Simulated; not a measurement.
## N started on a Se site in zincblende BeSe, 64 atoms, charge −1

The calculation used DFT, PBEsol, PAW, plane waves.

Command:

```sh
dft run in.yaml --threads 8 --pin off --max-ram 118750MiB --runs-dir r --events-out ev --progress --plain --backend cuda --devices 0, --max-vram 170GiB
```

The input less its lattice and atoms:

```yaml
crystal:
  symmetry: { detect: false }
kpoints:
  mp_grid: { grid: [1, 1, 1], shift: [0.25, 0.25, 0.25] }
hamiltonian:
  xc: pbesol
total_charge: -1
scf:
  occupations: { method: fermi_dirac, width: 0.01 }
relax:
  f_tol: 0.03
  max_steps: 80
  escape_saddle: false
  adjacent_minimum: "off"
output:
  forces: true
  eigenvalues: true
  populations: true
  charged_corrections: { epsilon: 7 }
```

Start:

```
Be Se N
1.0
    10.25764    0.00000    0.00000
     0.00000   10.25764    0.00000
     0.00000    0.00000   10.25764
Be Se N
32 31 1
Direct
  0.00229 0.00119 0.00136
  0.99890 0.99928 0.50262
  0.99802 0.50036 0.99887
  0.00064 0.49918 0.50233
  0.50094 0.00174 0.99796
  0.49823 0.00103 0.49951
  0.49847 0.49764 0.00329
  0.49750 0.50099 0.49834
  0.24752 0.24963 0.00287
  0.25251 0.24886 0.49801
  0.25050 0.75199 0.00154
  0.25267 0.75351 0.50033
  0.75110 0.25086 0.99929
  0.75194 0.25057 0.50096
  0.75080 0.74748 0.00184
  0.74791 0.75115 0.50227
  0.24897 0.99910 0.24947
  0.24589 0.00218 0.75118
  0.25139 0.50045 0.25010
  0.25339 0.49897 0.75050
  0.74794 0.99820 0.25004
  0.75171 0.00073 0.75430
  0.75021 0.50072 0.24762
  0.75262 0.50093 0.74889
  0.99919 0.25107 0.25117
  0.99787 0.24965 0.74871
  0.00107 0.75019 0.25243
  0.00046 0.74951 0.75148
  0.50085 0.24869 0.24932
  0.49955 0.25043 0.75001
  0.49955 0.74986 0.25260
  0.49895 0.74897 0.74893
  0.12456 0.12548 0.12408
  0.12558 0.12306 0.62356
  0.12201 0.62729 0.12381
  0.12321 0.62795 0.62752
  0.62534 0.12583 0.12396
  0.62294 0.12317 0.62420
  0.62559 0.62815 0.12545
  0.37412 0.37484 0.12638
  0.37485 0.37636 0.62041
  0.37536 0.87537 0.12817
  0.37463 0.87521 0.62476
  0.87475 0.37394 0.12519
  0.87433 0.37934 0.62325
  0.87252 0.87526 0.12437
  0.87551 0.87283 0.62374
  0.37461 0.12707 0.37506
  0.37533 0.12515 0.87697
  0.37758 0.62705 0.37790
  0.37587 0.62779 0.87279
  0.87430 0.12325 0.37768
  0.87377 0.12742 0.87636
  0.87562 0.62424 0.37459
  0.87439 0.62493 0.87650
  0.12491 0.37322 0.37421
  0.12155 0.37365 0.87243
  0.12711 0.87393 0.37399
  0.12435 0.87093 0.87498
  0.62583 0.37545 0.37676
  0.62171 0.37332 0.87732
  0.62324 0.87635 0.37654
  0.62330 0.87223 0.87527
  0.62675 0.62374 0.63023
```

Steps:

```json
{"step": "start", "energy less the first (eV)": "0.000", "largest force component (eV/Å)": "2.159"}
{"step": "1", "energy less the first (eV)": "-2.211", "largest force component (eV/Å)": "1.690"}
{"step": "2", "energy less the first (eV)": "-3.902", "largest force component (eV/Å)": "0.912"}
{"step": "3", "energy less the first (eV)": "-4.415", "largest force component (eV/Å)": "0.374"}
{"step": "4", "energy less the first (eV)": "-4.451", "largest force component (eV/Å)": "0.102"}
{"step": "5", "energy less the first (eV)": "-4.452", "largest force component (eV/Å)": "0.021"}
```

A structure on the way, about -3.90 eV from the start:

```xyz
64
Lattice="10.2576 0.0000 0.0000 0.0000 10.2576 0.0000 0.0000 0.0000 10.2576" Properties=species:S:1:pos:R:3 pbc="T T T"
Be    0.0009    0.0012    0.0043
Be   10.2391   10.2353    5.1454
Be   10.2359    5.1322   10.2388
Be   10.2504    5.1291    5.1365
Be    5.1359   10.2509   10.2363
Be    5.1152   10.2534    5.1286
Be    5.1167    5.1194    0.0027
Be    5.3289    5.3398    5.3332
Be    2.5488    2.5666    0.0090
Be    2.5836    2.5698    5.1214
Be    2.5789    7.6965   10.2541
Be    2.5858    7.7122    5.1347
Be    7.6881    2.5797   10.2431
Be    7.6975    2.5767    5.1335
Be    7.6923    7.6840   10.2554
Be    7.4620    7.4752    5.3683
Be    2.5600   10.2521    2.5631
Be    2.5536   10.2536    7.6969
Be    2.5766    5.1414    2.5793
Be    2.5872    5.1254    7.6944
Be    7.6749   10.2365    2.5784
Be    7.6964   10.2433    7.7139
Be    7.6947    5.1320    2.5670
Be    7.4750    5.3598    7.4682
Be   10.2460    2.5673    2.5761
Be   10.2320    2.5759    7.6761
Be   10.2464    7.6887    2.5855
Be   10.2435    7.6871    7.7032
Be    5.1397    2.5724    2.5722
Be    5.1207    2.5763    7.6926
Be    5.1258    7.6964    2.5915
Be    5.3459    7.4646    7.4716
Se    1.2765    1.2862    1.2879
Se    1.2818    1.2804    6.4048
Se    1.2742    6.4190    1.2804
Se    1.2841    6.4247    6.4234
Se    6.4139    1.2856    1.2793
Se    6.4066    1.2786    6.4156
Se    6.4089    6.4220    1.2908
Se    3.8407    3.8479    1.2947
Se    3.8744    3.8768    6.3903
Se    3.8537    8.9803    1.2947
Se    3.8702    8.9601    6.4260
Se    8.9748    3.8458    1.2839
Se    8.9455    3.8917    6.4151
Se    8.9680    8.9768    1.2864
Se    8.9493    8.9416    6.4121
Se    3.8481    1.2898    3.8435
Se    3.8415    1.2875    8.9850
Se    3.8800    6.4161    3.8887
Se    3.8784    6.4265    8.9489
Se    8.9708    1.2739    3.8614
Se    8.9743    1.2925    8.9822
Se    8.9525    6.4156    3.8765
Se    8.9454    6.4048    8.9587
Se    1.2840    3.8458    3.8491
Se    1.2706    3.8442    8.9653
Se    1.2890    8.9747    3.8496
Se    1.2777    8.9649    8.9823
Se    6.4125    3.8752    3.8769
Se    6.4020    3.8689    8.9617
Se    6.4088    8.9560    3.8881
Se    6.4007    8.9393    8.9556
N     6.4270    6.4207    6.4405
```

End:

```
Be Se N
1.0
    10.25764    0.00000    0.00000
     0.00000   10.25764    0.00000
     0.00000    0.00000   10.25764
Be Se N
32 31 1
Direct
  0.99930 0.99970 0.99995
  0.99640 0.99674 0.50151
  0.99627 0.50121 0.99692
  0.99755 0.49974 0.50008
  0.50082 0.99671 0.99697
  0.49945 0.99800 0.50009
  0.49929 0.49979 0.99816
  0.52941 0.52980 0.53003
  0.24980 0.25027 0.00004
  0.25289 0.25326 0.50176
  0.25280 0.74871 0.99706
  0.25163 0.75007 0.50028
  0.74833 0.25326 0.99693
  0.74979 0.25205 0.50025
  0.74963 0.74990 0.99806
  0.71999 0.72041 0.52960
  0.24990 0.99977 0.25054
  0.25282 0.99674 0.74925
  0.25287 0.50129 0.25353
  0.25161 0.49991 0.75038
  0.74859 0.99678 0.25345
  0.74964 0.99787 0.75026
  0.74976 0.49991 0.25220
  0.71989 0.52946 0.72043
  0.99941 0.25025 0.25051
  0.99632 0.25326 0.74902
  0.99641 0.74879 0.25349
  0.99745 0.74993 0.75029
  0.50105 0.25327 0.25349
  0.49947 0.25206 0.75035
  0.49959 0.75005 0.25224
  0.52897 0.72027 0.72062
  0.12489 0.12525 0.12555
  0.12501 0.12524 0.62554
  0.12491 0.62516 0.12565
  0.12492 0.62527 0.62553
  0.62487 0.12526 0.12559
  0.62492 0.12534 0.62555
  0.62487 0.62525 0.12552
  0.37545 0.37585 0.12614
  0.38111 0.38157 0.62538
  0.37555 0.87470 0.12517
  0.38107 0.86919 0.62591
  0.87435 0.37587 0.12508
  0.86874 0.38151 0.62577
  0.87435 0.87465 0.12599
  0.86894 0.86928 0.62511
  0.37557 0.12585 0.37617
  0.37548 0.12487 0.87508
  0.38120 0.62506 0.38187
  0.38089 0.62552 0.86949
  0.87442 0.12484 0.37618
  0.87429 0.12575 0.87496
  0.86886 0.62551 0.38163
  0.86876 0.62479 0.86940
  0.12549 0.37585 0.37614
  0.12438 0.37589 0.87498
  0.12456 0.87470 0.37622
  0.12533 0.87465 0.87504
  0.62482 0.38152 0.38177
  0.62498 0.38149 0.86934
  0.62526 0.86922 0.38164
  0.62447 0.86919 0.86948
  0.62529 0.62558 0.62595
```

Self-consistency was reached.

Time: 4.2 s of wall time on one NVIDIA GB200 with 8 processor threads, on a host shared with other runs; peak host memory 1.9 GiB.

Q: How much energy did the relaxation gain, and which atom moved most?

A: 4.45 eV in 5 steps, from a start with small random displacements; atom 8 (Be) moved 0.55 Å, the median atom 0.04 Å (drift of the whole cell removed).

The one k point has no symmetry partners, which can distort the end along one axis.
